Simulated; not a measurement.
# ThPb3: the cost of one run

Program: an electronic-structure code. Level of theory: DFT r²SCAN + D4, scalar-relativistic, plane waves, PAW. These are calculated values, not measurements.

**1. The structure to begin with**

Symmetry: Pm-3m, No. 221, cubic system. Conventional cell: a = 4.855 Å, b = 4.855 Å, c = 4.855 Å, α = 90.00°, β = 90.00°, γ = 90.00°. Th (site symmetry m-3m) is surrounded by 12 Pb at 3.43 Å. Pb (site symmetry 4/mmm) has 4 Th at 3.43 Å and 8 Pb at 3.43 Å as nearest neighbours.

As a file:

```
Th Pb
1.0
     4.85500    0.00000    0.00000
     0.00000    4.85500    0.00000
     0.00000    0.00000    4.85500
Th Pb
1 3
Direct
  0.00000 0.00000 0.00000
  0.00000 0.50000 0.50000
  0.50000 0.50000 0.00000
  0.50000 0.00000 0.50000
```

An earlier run on this cell at PBE gave 2.52 GPa at 28.609 Å³/atom (6×6×6 mesh), metallic.

**2. At the given cell**

File input.yaml:

```yaml
crystal:
  lattice:
    - [4.8549982128, 0.0, 0.0]
    - [0.0, 4.8549982128, 0.0]
    - [0.0, 0.0, 4.8549982128]
  atoms:
    - { symbol: Th, position: [0.0, 0.0, 0.0] }
    - { symbol: Pb, position: [0.0, 0.5, 0.5] }
    - { symbol: Pb, position: [0.5, 0.5, 0.0] }
    - { symbol: Pb, position: [0.5, 0.0, 0.5] }
basis:
  ecutwfc: 500
  ecutrho_ratio: 4
kpoints:
  mp_grid: { grid: [6, 6, 6] }
hamiltonian:
  xc: r2scan
  dispersion: d4
scf:
  occupations: { method: gaussian, width: 0.05 }
output:
  forces: true
  stress: true
  eigenvalues: true
```

On the command line:

```
dft run input.yaml --threads 4 --pin off --max-ram 6144MiB --backend cpu --events-out ev --progress --plain --runs-dir out
```

Q: Estimate wall time and peak memory on 4 threads of Arm Neoverse V1, shared host.

About 3.6 s, with a peak of 0.68 GiB.
